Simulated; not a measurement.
# 5 guesses for NbSnS4 and where they end

The calculation used DFT PBE, scalar-relativistic, plane waves, PAW. All cells share a 420 eV cutoff and Γ-centred k meshes spaced at most about 0.3 Å⁻¹ (about 0.25 or finer for metals, 2π included). Collinear spin in cells that started with moments and kept them past the coarse steps, no spin elsewhere.

Each guess was relaxed in cell and atoms at zero pressure, within the symmetry of its start. These are static total energies at zero pressure. Coordination counts S atoms around Nb and Sn (those within 1.25 times the shortest such distance or 1.15 times the sum of covalent radii; a plus sign parts nearer from farther groups; the shortest distance is added where it exceeds 1.18 times the sum of covalent radii).

```
guess     made from  start group  V start (Å³/atom)  end group  V end (Å³/atom)  coordination at the end  gap on mesh (eV)  largest moment (μB)  E over the lowest end (meV/atom)
    1  LaZn4Ni type        P-6m2               23.6          ?                ?                        ?                 ?                    ?                                 ?
    2   CePrO4 type       P4/mmm               20.9     P4/mmm             20.3               Nb 8, Sn 8                 0                    -                               124
    3   random cell       P4/mmm               26.4     P4/mmm             26.2    Nb 4, Sn 8 from 2.9 Å                 0                    -                               467
    4  Mg4SiGe type         R-3m               28.8       R-3m             21.5  Nb 8, Sn 6+2 from 2.9 Å                 0                    -                                 0
    5  HoCu4Pd type        F-43m               21.6      F-43m             17.8  Nb 12, Sn 12 from 3.1 Å                 0                  0.6                              1310
```

Guess 1 as it starts:

Space group P-6m2 (No. 187). a = 5.903 Å, b = 5.903 Å, c = 4.688 Å, α = 90.00°, β = 90.00°, γ = 120.00°
| atom | site | symmetry | x | y | z |
| --- | --- | --- | --- | --- | --- |
| Nb | 1a | -6m2 | 0.0000 | 0.0000 | 0.0000 |
| Sn | 1e | -6m2 | 0.6667 | 0.3333 | 0.0000 |
| S | 1c | -6m2 | 0.3333 | 0.6667 | 0.0000 |
| S | 3k | mm2 | 0.6756 | 0.8378 | 0.5000 |

**Question.** Predict the end of this guess and its energy over the lowest end.

**Answer.** It ends in space group P-6m2 (No. 187), with a = 5.313 Å, c = 4.516 Å, 18.4 Å³/atom and no gap, without spin. It lies 0.79 eV/atom over the lowest end, above guess 3 and below guess 5. Counting S atoms around Nb and Sn, this end has Nb 6+3, Sn 3+12 from 3.1 Å and the lowest (guess 4) has Nb 8, Sn 6+2 from 2.9 Å.

```xyz
6
Lattice="5.3127 0.0000 0.0000 -2.6564 4.6009 0.0000 0.0000 0.0000 4.5165" Properties=species:S:1:pos:R:3 pbc="T T T"
Nb    0.0000    3.0673    0.0000
Sn    0.0000    0.0000    0.0000
S     2.6564    1.5336    0.0000
S    -1.2591    2.3403    2.2582
S     1.2591    2.3403    2.2582
S     0.0000    4.5212    2.2582
```

The zero of energy is the elements' standard structures at the same level; no fitted shifts are applied. The references include grey tin.

**Question.** Is the lowest end bound against the elements?

**Answer.** Yes: its formation energy is −0.47 eV/atom. A negative formation energy is needed for stability but isn't enough: competing phases decide.

In R-3m, P4/mmm at 20.3 Å³/atom, P4/mmm at 26.2 Å³/atom, P-6m2 an odd number of electrons in the primitive cell allows no gap without spin; a larger cell or a magnetic state could open one. A magnetic state wasn't ruled out in cells without spin, among them P4/mmm at 20.3 Å³/atom, P4/mmm at 26.2 Å³/atom, P-6m2. The reference form of S is held partly by dispersion forces, which this level lacks. The magnetic state reached may not be the lowest. Cells relaxed within their symmetry can be saddle points. A lower structure may well exist outside this small set. Some candidate types were left out of the draw beforehand, so a known form may be missing.

Timing: 5 of the runs behind this (PBE cell relaxation; inputs of 6 atoms) needed 72 s to 4.4 min of wall time each (median 2 min), on one thread of AMD EPYC 7R43 (Zen 3). Launch command: `dft run input.yaml --threads 1 --pin off --max-ram 2560MiB --backend cpu --events-out ev --progress --plain --runs-dir out`. The hosts were shared, so the times are rough. The program was a development build.
